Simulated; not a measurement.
## Yb on an In site + In on a Yb site in YbIn5Rh

All numbers are calculated (PBEsol, no spin polarisation, no spin-orbit coupling; PAW set soft_2, 420 eV, k-mesh 3×3×3), not measured.

The relaxed host crystal (no gap at this level of theory):

```
Yb Rh In
1.0
     4.58299    0.00000    0.00000
     0.00000    4.58299    0.00000
     0.00000    0.00000    7.38714
Yb Rh In
1 1 5
Direct
  0.00000 0.00000 0.00000
  0.00000 0.00000 0.50000
  0.50000 0.50000 0.00000
  0.00000 0.50000 0.29883
  0.00000 0.50000 0.70117
  0.50000 0.00000 0.70117
  0.50000 0.00000 0.29883
```

Supercell of 28 atoms, rows of the matrix [[-2,0,0],[0,2,0],[1,-1,-1]] times the cell vectors; Yb on an In site at (0.500, 0.500, 0.000); In on a Yb site at (-1.000, 1.000, 0.000) in fractions of the cell above. Atoms are relaxed at the host's cell, from a start shaken by 0.03 Å near the defect.

Distances from the Yb atom (Å), by shell of the perfect crystal:

| shell | perfect crystal | relaxed, charge 0 |
| --- | --- | --- |
| 9 In | 3.19 (3.18 to 3.24) | 3.16 (3.13 to 3.20) |
| 3 Yb | 3.24 | 3.37 (3.32 to 3.48) |

```json
{"charge": "0", "gap of the cell on the mesh (eV)": "0.00"}
```

Formation energy of the neutral defect: 2.70 eV; no atoms are exchanged with the outside, so it hangs on no chemical potential.

Caveats: 4f shell without a U, which puts 4f levels too near the Fermi level; small supercell, so energies and levels can be off by tenths of an eV; one random start near the defect, so other minima are possible.

Exchanging Yb and In costs 2.70 eV, far above thermal energies, so this particular antisite pair should be rare in equilibrium and the compound has a clear preference for keeping the two species on their own sublattices. The relaxation suggests why. Around the misplaced Yb, the Yb-Yb contacts open from 3.24 to 3.37 Å on average, while the Yb-In shell tightens slightly, from 3.19 to 3.16 Å. A uniformly oversized atom would push both shells outward, so size alone doesn't account for the pattern. More probably, the electropositive Yb gives up charge to the In-Rh framework and is held by polar Yb-In bonding, whereas neighbouring Yb atoms, large and similarly charged, repel one another. The swap replaces favourable unlike contacts with these crowded like ones, and relaxation relieves the misfit only in part. Because the host is metallic, carriers screen the disturbance, and the defect has no gap levels or charge transitions to be read as doping. The pair energy doesn't separate the cost of the individual antisites from their mutual binding.

Wall times, where recorded: PBEsol cell relaxation (2 runs, 7 atoms), 11 to 18 s each; PBEsol single point (28 atoms), 16 s; PBEsol relaxation (28 atoms), 6.2 min. They ran on 8 threads of Arm Neoverse V2. Launch command: `dft run input.yaml --threads 8 --pin off --max-ram 14336MiB --backend cpu --events-out ev --progress --plain --runs-dir out`. This isn't a like-for-like benchmark. The machines were shared, so the times are rough. The program was a development build.
